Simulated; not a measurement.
Calculated with an electronic-structure code: YGe2Pd2, relaxation

Input:

```yaml
crystal:
  lattice:
    - [0.0, 4.223405, 0.0]
    - [4.223405, 0.0, 0.0]
    - [2.111703, 2.111703, -4.867305]
  atoms:
    - { symbol: "Y", position: [0.0, 0.0, 0.0] }
    - { symbol: Pd, position: [0.75, 0.25, 0.5] }
    - { symbol: Pd, position: [0.25, 0.75, 0.5] }
    - { symbol: Ge, position: [0.376, 0.376, 0.248] }
    - { symbol: Ge, position: [0.624, 0.624, 0.752] }
  symmetry: { tolerance: 0.0003 }
kpoints:
  mp_grid: { grid: [7, 7, 7], shift: [0, 0, 0] }
magnetization:
  spin_polarized: false
scf:
  occupations: { method: fermi_dirac, width: 0.0356 }
  lower_state_search: "off"
hamiltonian:
  pseudopotentials: { kind: paw }
  xc: pbe
basis:
  ecutwfc: 420
  fft_grid_basis: typed
relax:
  max_steps: 40
  cell: { p_target: 20.0 }
output:
  forces: true
  stress: true
  eigenvalues: true
  bader: true
  populations: true
  elf: true
  write_potential: true
  volumetric_format: npy
  dos:
    e_range: [-12, 8]
    de: 0.05
    projected: { site_lists: { Ge: [Ge], Pd: [Pd], "Y": ["Y"] } }
checkpoint:
  read: saved_state
```

Launch command:

```bash
dft run input.yaml --threads 2 --pin off --max-ram 3584MiB --backend cpu --events-out ev --progress --plain --runs-dir out
```

Origin of the cell: a known structure type with other elements, at an estimated volume, so it need not be a known compound.

The saved state is a converged single point of the same cell.

Steps («new basis» is an SCF on plane waves selected anew at the same cell):

| step | ΔH (meV/atom) | max force component (eV/Å) | P (GPa) | volume (Å³) | SCF iterations | step was |
| --- | --- | --- | --- | --- | --- | --- |
| 1 | 0.0 | 0.793 | 10.46 | 86.82 | 6 | accepted |
| 2 | -36.0 | 0.361 | 28.03 | 78.86 | 8 | accepted |
| 3 | -50.7 | 0.374 | 20.72 | 81.45 | 8 | accepted |
| 4 | -52.6 | 0.108 | 20.00 | 81.51 | 6 | accepted |
| 5 | -53.3 | 0.019 | 20.02 | 81.42 | 6 | accepted |
| 6 | -53.3 | 0.000 | 20.00 | 81.42 | 5 | accepted |
| 7 | -52.9 | 0.000 | 20.02 | 81.42 | 7 | new basis |

Step 1, with forces in eV/Å:

```xyz
5
Lattice="0.000 4.223 0.000 4.223 0.000 0.000 2.112 2.112 -4.867" Properties=species:S:1:pos:R:3:forces:R:3 pbc="T T T" step=1
Y     0.000    0.000    0.000    0.000    0.000    0.000
Pd    2.112    4.223   -2.434    0.000    0.000    0.000
Pd    4.223    2.112   -2.434    0.000    0.000    0.000
Ge    2.112    2.112   -1.207    0.000    0.000    0.793
Ge    4.223    4.223   -3.660    0.000    0.000   -0.793
```

Step 2, with forces in eV/Å:

```xyz
5
Lattice="0.000 4.029 0.000 4.029 0.000 0.000 2.015 2.015 -4.858" Properties=species:S:1:pos:R:3:forces:R:3 pbc="T T T" step=2
Y     0.000    0.000    0.000    0.000    0.000    0.000
Pd    2.015    4.029   -2.429    0.000    0.000    0.000
Pd    4.029    2.015   -2.429    0.000    0.000    0.000
Ge    2.015    2.015   -1.138    0.000    0.000    0.361
Ge    4.029    4.029   -3.720    0.000    0.000   -0.361
```

Step 3, with forces in eV/Å:

```xyz
5
Lattice="0.000 4.058 0.000 4.058 0.000 0.000 2.029 2.029 -4.946" Properties=species:S:1:pos:R:3:forces:R:3 pbc="T T T" step=3
Y     0.000    0.000    0.000    0.000    0.000    0.000
Pd    2.029    4.058   -2.473    0.000    0.000    0.000
Pd    4.058    2.029   -2.473    0.000    0.000    0.000
Ge    2.029    2.029   -1.159    0.000    0.000    0.374
Ge    4.058    4.058   -3.787    0.000    0.000   -0.374
```

Step 4, with forces in eV/Å:

```xyz
5
Lattice="0.000 4.046 0.000 4.046 0.000 0.000 2.023 2.023 -4.980" Properties=species:S:1:pos:R:3:forces:R:3 pbc="T T T" step=4
Y     0.000    0.000    0.000    0.000    0.000    0.000
Pd    2.023    4.046   -2.490    0.000    0.000    0.000
Pd    4.046    2.023   -2.490    0.000    0.000    0.000
Ge    2.023    2.023   -1.146    0.000    0.000   -0.108
Ge    4.046    4.046   -3.834    0.000    0.000    0.108
```

Step 5, with forces in eV/Å:

```xyz
5
Lattice="0.000 4.026 0.000 4.026 0.000 0.000 2.013 2.013 -5.024" Properties=species:S:1:pos:R:3:forces:R:3 pbc="T T T" step=5
Y     0.000    0.000    0.000    0.000    0.000    0.000
Pd    2.013    4.026   -2.512    0.000    0.000    0.000
Pd    4.026    2.013   -2.512    0.000    0.000    0.000
Ge    2.013    2.013   -1.150    0.000    0.000   -0.019
Ge    4.026    4.026   -3.873    0.000    0.000    0.019
```

Step 7, with forces in eV/Å:

```xyz
5
Lattice="0.000 4.023 0.000 4.023 0.000 0.000 2.012 2.012 -5.030" Properties=species:S:1:pos:R:3:forces:R:3 pbc="T T T" step=7
Y     0.000    0.000    0.000    0.000    0.000    0.000
Pd    2.012    4.023   -2.515    0.000    0.000    0.000
Pd    4.023    2.012   -2.515    0.000    0.000    0.000
Ge    2.012    2.012   -1.151    0.000    0.000    0.000
Ge    4.023    4.023   -3.878    0.000    0.000    0.000
```

```
Enthalpy lowered by     : 52.9 meV/atom
Volume change           : -6.22 %
Final pressure          : 20.02 GPa
Relaxation steps listed : 7
```

Caveats: no moments, though an odd count or open d shells may carry them; the relaxation held the start's symmetry, so the end may be a saddle point.

The run took 32 s on 2 threads of Intel(R) Xeon(R) 6975P-C (Granite Rapids), with other jobs on the host, peak memory 0.5 GiB, from a saved density.
